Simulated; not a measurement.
input.yaml

```yaml
crystal:
  lattice:
    - [0.0, 2.8257140975, 2.8257140975]
    - [2.8257140975, 0.0, 2.8257140975]
    - [2.8257140975, 2.8257140975, 0.0]
  atoms:
    - { symbol: Mo, position: [0.125, 0.125, 0.125] }
    - { symbol: Mo, position: [0.875, 0.875, 0.875] }
hamiltonian:
  xc: r2scan
  pseudopotentials:
    kind: paw_fr
    paw:
      Mo: "pseudopotentials/Mo.paw"
basis:
  ecutwfc: 500
  fft_grid_basis: typed
kpoints:
  mp_grid: { grid: [10, 10, 10], shift: [0, 0, 0] }
magnetization:
  noncollinear: true
  spin_orbit: true
scf:
  occupations: { method: fermi_dirac, width: 0.1 }
```

Terminal output

```
Engine: dft, x86_64-unknown-linux-gnu
Pseudopotentials: kind: paw_fr
Pseudopotential: Mo, paw_fr, valence charge 14, recommended cutoff 500 eV (meta_gga) 
Functional definition: r2SCAN
  parameter k0 = 0.174
  parameter k1 = 0.065
  parameter a1 = 4.9479
  exchange = r2scan_x(k0 = k0, k1 = k1, a1 = a1)
  correlation = r2scan_c
non-collinear run that drives no moment, with spin-orbit: no starting moment large enough to seed its density (crystal.atoms[].spin), no starting occupations that ask for one, no magnetisation constraint and no magnetic field, so the semilocal B_xc is pinned to zero
Crystal: 2 atoms, lattice volume = 45.125 Å³
Basis set: ecut = 500 eV, 1139 PW (Γ), exchange–correlation on 120×120×120 points (64 copies of the dense FFT grid, shifted against one another)
Bands: 36, of which v1, the nominal top of the filled ones, is band 28 counted from 1 (27 counted from 0)
Symmetry: 48 space group operations + 48 with time reversal
Magnetic group: BNS 227.129 (UNI 1631), of the structure as read, at distance tolerance 3.6e-5 Å
k-points: 47 of 1000
Projection manifold: j_resolved (fully-relativistic pseudo-atomic orbitals)
Non-local potential: Mo, projectors of the file, l = 0: 3, l = 1: 4, l = 2: 4, l = 3: 2
PAW form: soft (Blöchl's): semilocal exchange-correlation on the pseudo side does not see the compensation charge
PAW frozen core: Mo, regenerated for the run's functional (the file was generated under x = pbe(κ = 0.804, μ = 0.2195149727645171), c = pbe(β = 0.06672455060314922))
PAW one-centre angular grid: Mo, 590 points (default); XC on 224 Gauss nodes
Initial density: superposition of atomic densities (chi_scale 0.1, normalization cell)
Initial wavefunctions: pseudopotential atomic-orbital guess
Functional: x = r2scan, c = r2scan; τ floored in thin density (d = 2e-4 eV/Å³)
iter 1 solved again at ethr=3.01e-3 eV; its pass at ethr=3.10e-3 eV (dr2=8.43e-1 eV) is discarded
SCF iter   1: F=—  HF=-9919.014489 eV  |F-HF|=—  |Δ(HF+E_count)|=         —  Δρ=5.25e-2  dr2=8.59e-1  dr2_τ=1.33e-2  dr2_m=0.00e0 (ungated)  ethr=3.01e-3  |M|=0.00e0 ∫|m|=0.00e0 μB  |m|>n=0.0e0 m-floor=0.0e0 τ_xc=0.0e0  β_m=0.30  ⟨swp⟩=1.0  Hψ=4963  notcnv=0
spin=Noncollinear: Kerker preconditioning applied to the charge; magnetization (m_x, m_y, m_z) channels mix plain (no charge-response kernel on spin).
SCF iter   2: F=—  HF=-9918.994293 eV  |F-HF|=—  |Δ(HF+E_count)|=   2.02e-2  Δρ=3.85e-2  dr2=4.16e-1  dr2_τ=5.40e-3  dr2_m=0.00e0 (ungated)  ethr=3.01e-3  |M|=0.00e0 ∫|m|=0.00e0 μB  |m|>n=0.0e0 m-floor=0.0e0 τ_xc=0.0e0  β_m=0.64  ⟨swp⟩=2.0  Hψ=978  notcnv=0
SCF iter   3: F=—  HF=-9919.057081 eV  |F-HF|=—  |Δ(HF+E_count)|=   6.28e-2  Δρ=8.09e-3  dr2=1.67e-2  dr2_τ=4.99e-4  dr2_m=0.00e0 (ungated)  ethr=1.49e-3  |M|=0.00e0 ∫|m|=0.00e0 μB  |m|>n=0.0e0 m-floor=0.0e0 τ_xc=0.0e0  β_m=0.82  ⟨swp⟩=3.0  Hψ=1720  notcnv=0
SCF iter   4: F=—  HF=-9919.067313 eV  |F-HF|=—  |Δ(HF+E_count)|=   1.02e-2  Δρ=1.66e-3  dr2=2.27e-3  dr2_τ=2.59e-5  dr2_m=0.00e0 (ungated)  ethr=5.98e-5  |M|=0.00e0 ∫|m|=0.00e0 μB  |m|>n=0.0e0 m-floor=0.0e0 τ_xc=0.0e0  β_m=0.91  ⟨swp⟩=2.2  Hψ=1600  notcnv=0
SCF iter   5: F=—  HF=-9919.067038 eV  |F-HF|=—  |Δ(HF+E_count)|=   2.75e-4  Δρ=4.00e-4  dr2=1.03e-4  dr2_τ=1.25e-6  dr2_m=0.00e0 (ungated)  ethr=8.12e-6  |M|=0.00e0 ∫|m|=0.00e0 μB  |m|>n=0.0e0 m-floor=0.0e0 τ_xc=0.0e0  β_m=0.96  ⟨swp⟩=2.0  Hψ=1139  notcnv=0
SCF iter   6: F=—  HF=-9919.067112 eV  |F-HF|=—  |Δ(HF+E_count)|=   7.36e-5  Δρ=1.42e-4  dr2=1.24e-5  dr2_τ=1.61e-7  dr2_m=0.00e0 (ungated)  ethr=3.68e-7  |M|=0.00e0 ∫|m|=0.00e0 μB  |m|>n=0.0e0 m-floor=0.0e0 τ_xc=0.0e0  β_m=0.98  ⟨swp⟩=2.0  Hψ=1150  notcnv=0
SCF iter   7: F=—  HF=-9919.067120 eV  |F-HF|=—  |Δ(HF+E_count)|=   8.69e-6  Δρ=1.80e-5  dr2=5.55e-8  dr2_τ=2.83e-9  dr2_m=0.00e0 (ungated)  ethr=3.57e-10  |M|=0.00e0 ∫|m|=0.00e0 μB  |m|>n=0.0e0 m-floor=0.0e0 τ_xc=0.0e0  β_m=0.99  ⟨swp⟩=2.0  Hψ=2733  notcnv=0
SCF iter   8: F=-9919.067121 eV  HF=-9919.067121 eV  |F-HF|=5.89e-9  |Δ(HF+E_count)|=   1.60e-7  Δρ=3.89e-6  dr2=5.92e-9  dr2_τ=1.43e-10  dr2_m=0.00e0 (ungated)  ethr=1.98e-10  |M|=0.00e0 ∫|m|=0.00e0 μB  |m|>n=0.0e0 m-floor=0.0e0 τ_xc=0.0e0  ⟨swp⟩=1.0  Hψ=2212  notcnv=0
SCF 1 converged in 8 iterations: F = -9919.067121 eV  dr2 = 5.92e-9
SCF converged after 8 iterations
Magnetization: |M| = 0.0000 μB,  M = (+0.0000, +0.0000, +0.0000) μB
Absolute magnetization: 0.0000 μB (∫|m|)
  site 0: m = (+0.0000, +0.0000, +0.0000) μB, |m| = 0.0000 μB  (R = 1.01 Å)
  site 1: m = (+0.0000, +0.0000, +0.0000) μB, |m| = 0.0000 μB  (R = 1.01 Å)
Free energy (F): -9919.067121 eV
Harris-Foulkes:  -9919.067121 eV  (|F-HF|=5.89e-9)
Internal energy: -9918.981116 eV  (E = F + TS)
E sigma→0 (E₀):  -9919.024118 eV
Entropy (-TS):   -0.086005 eV (-43.003 meV/atom)
Fermi energy:    12.972654 eV
--- Per-component energies (eV) ---
  E_band       = -332.482925
  E_kinetic    = 883.442459
  E_local      = -2510.721599  (includes V_loc(G=0)·N_el)
  E_nonlocal   = 294.128828
  E_hartree    = 884.232037
  E_xc         = -353.484912
  E_vxc        = -508.005740  (∫ρ·V_xc dr)
  E_paw        = -6425.961424  (= ΣΔE_a)
  E_vpaw       = -294.030124  (= ΣTr[D̂ρ^β])
  E_aug_tail   = 0.000007  (compensation charges beyond the density's cutoff)
  E_vtau       = 34.235739  (kinetic-family band-sum trace: ∫τ·v_τ [+ j·A + Jᵃ·Aᵃ] dr)
  E_ewald      = -2690.173876
  E_core_change = -0.442636  (= ΣΔE_core)
  E_smearing   = -0.086005  (= −TS)
  E_closure    = 0.000000  (closes the sum)
  Σ components = -9919.067121   (vs F -9919.067121, Δ=0.00e0)
```

Launched by

```sh
dft run input.yaml --threads 1 --pin off --max-ram 3584MiB --backend cpu --events-out ev --progress --plain --runs-dir out
```

On 1 thread of Intel(R) Xeon(R) Platinum 8259CL CPU @ 2.50GHz (Skylake/Cascade Lake) (shared host) this took about 45 s of wall time and 36 s of CPU time.
